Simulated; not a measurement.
# Equation of state of strontium, hcp

Computed with DFT, revPBE, plane waves (420 eV) with PAW, scalar-relativistic. The PAW files were generated under PBE, with cores re-solved for the functional.

The cell is scaled uniformly from the relaxed one, with fractional coordinates and shape fixed. Energies are extrapolated to zero smearing, pressures are those at the given smearing. Magnetic state: spin not included.

```json
{"V (Å³/atom)": "50.975", "E − E₀ (meV/atom)": "33.5", "P (GPa)": "1.71"}
{"V (Å³/atom)": "53.292", "E − E₀ (meV/atom)": "14.1", "P (GPa)": "1.05"}
{"V (Å³/atom)": "55.609", "E − E₀ (meV/atom)": "3.3", "P (GPa)": "0.48"}
{"V (Å³/atom)": "57.926", "E − E₀ (meV/atom)": "0.0", "P (GPa)": "0.01"}
{"V (Å³/atom)": "60.243", "E − E₀ (meV/atom)": "3.0", "P (GPa)": "-0.40"}
{"V (Å³/atom)": "62.560", "E − E₀ (meV/atom)": "11.4", "P (GPa)": "-0.74"}
{"V (Å³/atom)": "64.877", "E − E₀ (meV/atom)": "24.4", "P (GPa)": "-1.03"}
```

Question: Fit a third-order Birch-Murnaghan equation.

Answer: V₀ = 57.92 Å³/atom, B₀ = 10.9 GPa, B₀′ = 3.0.

Cost: 7 timed runs behind this (revPBE equation of state; inputs of 2 atoms) needed 0.81 to 1.7 s of wall time each (median 0.93 s), on 2 threads (processor not recorded). The program was a development build.
